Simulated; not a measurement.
Computed with DFT PBE, scalar-relativistic, plane waves, PAW. All cells share a 420 eV cutoff and Γ-centred k meshes spaced at most about 0.3 Å⁻¹ (about 0.25 or finer for metals, 2π included). No spin polarisation.

All energies are static (0 K, no zero-point motion).

Task: Order these relaxed structures of Sr2Br by energy, lowest first, with the energy over the lowest of them.
A. Space group P6/mmm (No. 191), hexagonal, a = 6.456 Å, c = 4.151 Å. Sr is surrounded by 3 Br at 3.73 Å, 3 Sr at 3.73 Å and 2 Sr at 4.15 Å; Br has 6 Sr at 3.73 Å and 2 Br at 4.15 Å.
B. Space group Pmmn (No. 59), orthorhombic, a = 4.093 Å, b = 7.697 Å, c = 8.162 Å. Sr is surrounded by 3 Br at 3.31–3.47 Å and 6 Sr at 3.84–4.09 Å; Br has 6 Sr at 3.31–3.47 Å.

Result: B (0 meV/atom), A (448 meV/atom). Counting Br atoms around Sr (those within 1.25 times the shortest such distance or 1.15 times the sum of covalent radii; the shortest distance is added where it is long for a bond): B has Sr 3; A has Sr 3 from 3.7 Å. Both come from invented guesses.

In P6/mmm an odd number of electrons in the primitive cell allows no gap without spin; a larger cell or a magnetic state could open one. A magnetic state wasn't ruled out in cells without spin, among them Pmmn, P6/mmm. Cells relaxed within their symmetry can be saddle points. Some candidate types were left out of the draw beforehand, so a known form may be missing.
